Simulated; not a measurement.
Trial structure of Si2F3, not yet relaxed:

```cif
data_structure
_symmetry_space_group_name_H-M 'P-3m1'
_symmetry_Int_Tables_number 164
_cell_length_a 3.4465
_cell_length_b 3.4465
_cell_length_c 5.4602
_cell_angle_alpha 90.000
_cell_angle_beta 90.000
_cell_angle_gamma 120.000
_cell_volume 56.17
loop_
_atom_site_label
_atom_site_type_symbol
_atom_site_symmetry_multiplicity
_atom_site_Wyckoff_symbol
_atom_site_fract_x
_atom_site_fract_y
_atom_site_fract_z
_atom_site_occupancy
Si1 Si 2 d 0.66667 0.33333 0.75087 1
F1 F 2 d 0.66667 0.33333 0.35402 1
F2 F 1 a 0.00000 0.00000 0.00000 1
```

Level of theory: DFT PBE, scalar-relativistic, plane waves, PAW. Cutoff 420 eV; k points 6×6×4 on the computed 5-atom cell (Γ-centred); Gaussian smearing, width 0.10 eV; no spin polarisation.

The zero of energy is the elements' standard structures at the same level (F₂ as a molecule); no fitted shifts are applied.

Problem. Estimate its pressure, forces and energy as it stands.

Solution. The pressure is 34.7 GPa (the mean over three directions, positive in compression), the largest force is 2.57 eV/Å, and the energy is −0.61 eV/atom against the elements. The shortest distance is 2.07 Å.

Problem. How much does it gain on relaxing, and where does it end?

Solution. Relaxing gains about 0.39 eV/atom (the start's value is from the coarse mesh, so the gain is rough) in 29 ionic steps and ends at −1.00 eV/atom on the finer mesh. The symmetry stays P-3m1 (No. 164). The volume per atom grows by 42.7 %, from 11.2 to 16.0 Å³. The shortest distance goes from 2.07 Å (Si–F) to 2.24 Å (Si–F). The ratio c/a of the conventional cell changes by a factor of 1.21. Conventional cell: a = 3.645 Å, c = 6.965 Å. Around Si lie 3 F at 2.24 Å and 3 F at 2.50 Å; F on a site of symmetry 3m is surrounded by 3 Si at 2.24 Å and 3 F at 2.98 Å; F on a site of symmetry -3m has 6 Si at 2.50 Å and 6 F at 2.98 Å (long against covalent radii, as for large ions).

The last run used a 12×12×6 mesh (in the run's order of axes) for its 5-atom cell and Gaussian smearing of 0.10 eV. Weakly bound directions are ill-defined at this level, which has no dispersion term. An odd number of electrons in the primitive cell allows no gap without spin; a larger cell or a magnetic state could open one. The relaxation can't lower the symmetry of the start. A structure relaxed within its symmetry needn't be a true minimum. Another cell of Si2F3 relaxed alike, in P6/mmm, lies 282 meV/atom lower, so this cell isn't the stable form at this level.

Wall time of the runs with 5 atoms in the input, where recorded: PBE single point (3 runs), 3.5 to 23 s each; PBE cell relaxation (3 runs), 62 s to 3.8 min each. They ran on one thread of Intel Xeon at 2.5 GHz (Skylake/Cascade Lake). Launch command: `dft run input.yaml --threads 1 --pin off --max-ram 2560MiB --backend cpu --events-out ev --progress --plain --runs-dir out`. Each time covers all that its run computed. The hosts were shared, and the program was a development build.
